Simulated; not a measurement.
## Cu and Ru on the sites of fcc: ordering energies of Cu4Ru

All numbers below come from an electronic-structure code, DFT PBE, scalar-relativistic, plane waves, PAW. All cells share a 420 eV cutoff and Γ-centred k meshes spaced about 0.3 Å⁻¹ or finer (0.25 for metals, 2π included). No spin polarisation.

Temperature and zero-point effects are left out. Each row is a relaxed arrangement of Cu and Ru on shared sites of the fcc type. The column n gives the unlike atoms among the 12 nearest shared sites, averaged over those sites; energies count from the lowest row.

```tsv
row	space group	source	atoms	n (of 12)	V (Å³/atom)	gap on mesh (eV)	ΔE (meV/atom)
1	P-3m1 (No. 164)	invented	15	0.80	12.53	0	0
2	R-3m (No. 166)	invented	5	2.40	12.49	0	?
3	I4/mmm (No. 139)	invented	5	3.20	12.40	0	80
```

The cell of row 2:

```cif
data_structure
_symmetry_space_group_name_H-M 'R-3m:H'
_symmetry_Int_Tables_number 166
_cell_length_a 2.6135
_cell_length_b 2.6135
_cell_length_c 31.6829
_cell_angle_alpha 90.000
_cell_angle_beta 90.000
_cell_angle_gamma 120.000
_cell_volume 187.42
loop_
_atom_site_label
_atom_site_type_symbol
_atom_site_symmetry_multiplicity
_atom_site_Wyckoff_symbol
_atom_site_fract_x
_atom_site_fract_y
_atom_site_fract_z
_atom_site_occupancy
Cu1 Cu 6 c 0.33333 0.66667 0.86598 1
Cu2 Cu 6 c 0.66667 0.33333 0.93113 1
Ru1 Ru 3 a 0.00000 0.00000 0.00000 1
```

**Question.** Take rows 1 and 3 to fix a model with nearest pairs alone, and estimate the missing value.

**Answer.** The slope is (80 − 0)/(3.20 − 0.80) = 33.3 meV/atom for each unlike neighbour. At n = 2.40 that gives 0 + (33.3) × (2.40 − 0.80) = 53 meV/atom. The computed value is 67 meV/atom, so the model is off by -14. Nearest pairs aren't enough here: farther pairs and the strain of relaxing around atoms of unlike size count too.

For metals, differences of a few meV/atom aren't resolved. The one arrangement computed on the hcp type lies 15 meV/atom higher than the lowest row. Only small cells were tried. Some structure types and database cells were kept out of the candidates from the start, so a known form may be missing.

Wall time of the runs, where recorded: PBE cell relaxation (8 runs, 5 to 15 atoms), 29 s to 5.8 min each on one thread; PBE phonon run, 27 min on 3 threads. They ran on Arm Neoverse V2. Launch command of the longest: `dft run input.yaml --threads 3 --pin off --max-ram 7680MiB --backend cpu --events-out ev --progress --plain --runs-dir out`. The times give a sense of scale, and aren't a controlled comparison. The hosts were shared, so the times are rough. The program was a development build.
